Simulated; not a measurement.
## Mg started in the widest void in cubic perovskite BaZrO3, 41 atoms, charge 0

All numbers come from an electronic-structure code (PAW, plane waves, no spin–orbit coupling) at the single k point (¼, ¼, ¼) without its symmetry partners. The atoms were relaxed with PBEsol in a fixed cell; other functionals are single points on those atoms unless said otherwise. The valence top and gap of the host come from its small cell on a dense mesh, with the band extrema sought between the mesh points, lined up by the mean potential, PBEsol gap 3.17 eV, r²SCAN gap 3.78 eV.

Relaxed structure:

```
CELL_PARAMETERS angstrom
8.36196 0.00000 0.00000
0.00000 8.36196 0.00000
0.00000 0.00000 8.36196
ATOMIC_POSITIONS crystal
Ba 0.00073 0.99914 0.00025
Ba 0.99605 0.99615 0.50113
Ba 0.99605 0.50018 0.99749
Ba 0.93947 0.49884 0.49979
Ba 0.49824 0.00014 0.00116
Ba 0.50276 0.00326 0.50018
Ba 0.50237 0.49903 0.00460
Ba 0.55907 0.50038 0.50208
Zr 0.24946 0.24785 0.24903
Zr 0.24954 0.24588 0.75462
Zr 0.24929 0.75355 0.24686
Zr 0.24912 0.75149 0.75248
Zr 0.75214 0.24513 0.24618
Zr 0.74962 0.24393 0.75654
Zr 0.74927 0.75541 0.24515
Zr 0.74646 0.75426 0.75540
O 0.23541 0.25387 0.00305
O 0.27712 0.26444 0.50360
O 0.26218 0.74528 0.99812
O 0.22279 0.73476 0.49756
O 0.77275 0.24812 0.00249
O 0.73972 0.24663 0.50270
O 0.72720 0.75150 0.99910
O 0.75830 0.75279 0.49878
O 0.00258 0.27081 0.27132
O 0.99959 0.22674 0.73760
O 0.99936 0.73652 0.22912
O 0.99521 0.76499 0.76452
O 0.50338 0.23458 0.23553
O 0.49944 0.26303 0.77331
O 0.49915 0.77281 0.26259
O 0.49610 0.72866 0.73106
O 0.23499 0.00199 0.25491
O 0.26364 0.99711 0.74647
O 0.27693 0.50260 0.26538
O 0.22156 0.49654 0.73574
O 0.77268 0.00149 0.24894
O 0.72579 0.99802 0.75275
O 0.73911 0.50171 0.24790
O 0.75956 0.49773 0.75357
Mg 0.24922 0.49975 0.50074
```

Chemical potentials μ are those of reference phases of the elements at zero temperature by the same functional (the usual solids, diamond for C, grey Sn, and the molecules H2, N2, O2, F2, Cl2, Br2 and S8).

| functional | E(defect) − E(host) − Σ nμ + q·E_VBM (eV) | monopole (eV) | alignment (eV) | formation energy at E_F = VBM (eV) | moment (μB) | wall time, shared host |
| --- | --- | --- | --- | --- | --- | --- |
| PBEsol | 4.97 | 0.00 | 0.00 | 4.97 | 0 (no spin) | 52 s on 7 threads of Neoverse-V2 (relaxation) |

Q: Estimate the formation energy and moment that r²SCAN gives on these atoms.

A: 5.89 eV at E_F = VBM, moment 0 (no spin).

r²SCAN one-electron levels near the gap (the ten most localised at most), from the host's valence top:

```
level (eV)  spin  filling  atoms sharing it  element of the atom with most weight
     -0.24  both     2.00              12.5                                spread
     -0.12  both     2.00              22.1                                spread
     -0.09  both     2.00              21.5                                spread
     -0.02  both     2.00              21.8                                spread
     -0.01  both     2.00              21.2                                spread
```

The runs had no spin polarisation though PBEsol leaves holes or close levels at the Fermi level; a state of higher spin may be lower.

All elements are taken at their own reference at once; growth conditions shift these energies, within the limits that competing phases set.

The ideal cubic host may itself distort, and that gain is in these energies.

One k point and a cell of this size can leave errors of several tenths of an eV in such numbers.
